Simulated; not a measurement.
**B started on a Ti site in cubic perovskite BaTiO3, 40 atoms, charge 0**

All numbers come from an electronic-structure code (PAW, plane waves, no spin–orbit coupling) at the single k point (¼, ¼, ¼) without its symmetry partners. The atoms were relaxed with PBEsol in a fixed cell; other functionals are single points on those atoms unless said otherwise. The valence top and gap of the host come from its small cell on a dense mesh, with the band extrema sought between the mesh points, lined up by the mean potential, PBEsol gap 1.81 eV, r²SCAN gap 2.22 eV.

Relaxed structure:

```xyz
40
Lattice="7.9404 0.0000 0.0000 0.0000 7.9404 0.0000 0.0000 0.0000 7.9404" Properties=species:S:1:pos:R:3 pbc="T T T"
Ba    0.0533    0.0444    0.1073
Ba    0.0676    0.0570    3.9452
Ba    0.0032    3.9587    0.0346
Ba    0.0435    3.9039    3.9471
Ba    3.9660    7.9336    0.0354
Ba    3.9138    0.0347    3.9470
Ba    4.1094    4.1004    7.8296
Ba    3.9583    3.9500    3.9766
B     2.5390    2.5296    1.4215
Ti    2.0255    2.0171    5.9710
Ti    2.0332    5.9472    2.0087
Ti    2.0359    5.9697    5.9874
Ti    5.9567    2.0241    2.0095
Ti    5.9780    2.0268    5.9882
Ti    5.9842    5.9754    2.0729
Ti    6.0614    6.0527    5.9825
O     2.0570    2.0474    0.2073
O     1.9714    1.9622    4.2145
O     1.9657    5.8742    7.9235
O     1.9588    5.8451    3.9711
O     5.8831    1.9569    7.9229
O     5.8540    1.9508    3.9705
O     5.9713    5.9632    7.8782
O     5.9421    5.9341    3.9378
O     7.7028    1.9601    1.9935
O     7.9098    1.9508    6.0474
O     7.8977    5.8524    1.9841
O     7.9195    5.9418    5.9152
O     3.7510    2.0460    1.8990
O     3.9593    1.9559    6.0279
O     3.9571    5.8704    1.9727
O     3.9271    5.9576    5.9163
O     1.9688    7.6932    1.9938
O     1.9593    7.9004    6.0474
O     2.0553    3.7416    1.8989
O     1.9649    3.9501    6.0284
O     5.8613    7.8895    1.9837
O     5.9515    7.9110    5.9142
O     5.8795    3.9487    1.9725
O     5.9665    3.9184    5.9162
```

Chemical potentials μ are those of reference phases of the elements at zero temperature by the same functional (the usual solids, diamond for C, grey Sn, and the molecules H2, N2, O2, F2, Cl2, Br2 and S8).

```csv
functional,E(defect) − E(host) − Σ nμ + q·E_VBM (eV),monopole (eV),alignment (eV),formation energy at E_F = VBM (eV),moment (μB),"wall time, shared host"
PBEsol,5.31,0.00,0.00,5.31,1.0,2.1 min on 7 threads of Neoverse-V2 (relaxation)
```

Question: Estimate the formation energy and moment that r²SCAN gives on these atoms.

Answer: 5.76 eV at E_F = VBM, moment 1.0 μB.

r²SCAN one-electron levels near the gap (the ten most localised at most), from the host's valence top:

```
level (eV)  spin  filling  atoms sharing it  element of the atom with most weight
     -0.27  down     1.00              18.0                                spread
     -0.25  down     1.00              15.7                                spread
     -0.25  down     1.00              18.2                                spread
     -0.13  down     0.00              18.3                                spread
```

PBEsol tends to spread a hole over several anions where a hybrid would trap it on one, and single points on PBEsol atoms lack that distortion.

All elements are taken at their own reference at once; growth conditions shift these energies, within the limits that competing phases set.

The ideal cubic host may itself distort, and that gain is in these energies.

One k point and a cell of this size can leave errors of several tenths of an eV in such numbers.
